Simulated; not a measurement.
Level of theory: DFT PBE, scalar-relativistic, plane waves, PAW. All cells share a 420 eV cutoff and Γ-centred k meshes spaced about 0.3 Å⁻¹ or finer (0.25 for metals, 2π included). No spin polarisation in the final relaxations.

Temperature and zero-point effects are left out. All come from trial cells, and lower structures may exist.

Problem. These unrelaxed guesses for Cd3O are each relaxed within their symmetry. Order them by the energy at which they end, lowest first.
A.

```xyz
8
Lattice="3.2500 0.0000 0.0000 -1.6250 2.8146 0.0000 0.0000 0.0000 16.8800" Properties=species:S:1:pos:R:3 pbc="T T T"
Cd    0.0000    0.0000    0.0000
Cd    0.0000    1.8764    2.5995
Cd    1.6250    0.9382   14.2805
Cd    0.0000    0.0000    8.4400
Cd    1.6250    0.9382    5.5198
Cd    0.0000    1.8764   11.3602
O     1.6250    0.9382    1.2998
O     0.0000    1.8764   15.5802
```

B.

```xyz
8
Lattice="5.9500 0.0000 0.0000 -2.9750 5.1529 0.0000 0.0000 0.0000 5.0300" Properties=species:S:1:pos:R:3 pbc="T T T"
Cd    4.1055    0.0000    3.7725
Cd    0.9223    1.5974    3.7725
Cd   -0.9223    1.5974    1.2575
Cd    1.8445    0.0000    1.2575
Cd    2.0528    3.5555    1.2575
Cd   -2.0528    3.5555    3.7725
O     0.0000    0.0000    0.0000
O     0.0000    0.0000    2.5150
```

C.

```xyz
4
Lattice="3.0743 0.0000 0.0000 -1.5371 2.6624 0.0000 0.0000 0.0000 9.2415" Properties=species:S:1:pos:R:3 pbc="T T T"
Cd    1.5371    0.8875    4.6208
Cd    0.0000    1.7749    2.3732
Cd    0.0000    1.7749    6.8683
O     1.5371    0.8875    0.0000
```

D.

```xyz
4
Lattice="3.2500 0.0000 0.0000 -1.6250 2.8146 0.0000 0.0000 0.0000 8.4400" Properties=species:S:1:pos:R:3 pbc="T T T"
Cd    1.6250    0.9382    7.1740
Cd    0.0000    1.8764    1.2660
Cd    0.0000    0.0000    4.2200
O     0.0000    0.0000    0.0000
```

Solution. A (ends in P-3m1, 0 meV/atom), D (ends in P-3m1, 39 meV/atom), B (ends in P6_3/mcm, 71 meV/atom), C (ends in P-6m2, 89 meV/atom).

Cells relaxed within their symmetry can be saddle points. Some structure types and database cells were kept out of the candidates from the start, so a known form may be missing.

Time and hardware: 8 of the runs behind this (PBE cell relaxation; inputs of 4 to 8 atoms) took 8.2 to 47 s of wall time each (median 24 s), on one thread of AMD EPYC 9R45 (Zen 5). Launch command: `dft run input.yaml --threads 1 --pin off --max-ram 2560MiB --backend cpu --events-out ev --progress --plain --runs-dir out`. The hosts were shared, so the times are rough. The program was a development build.
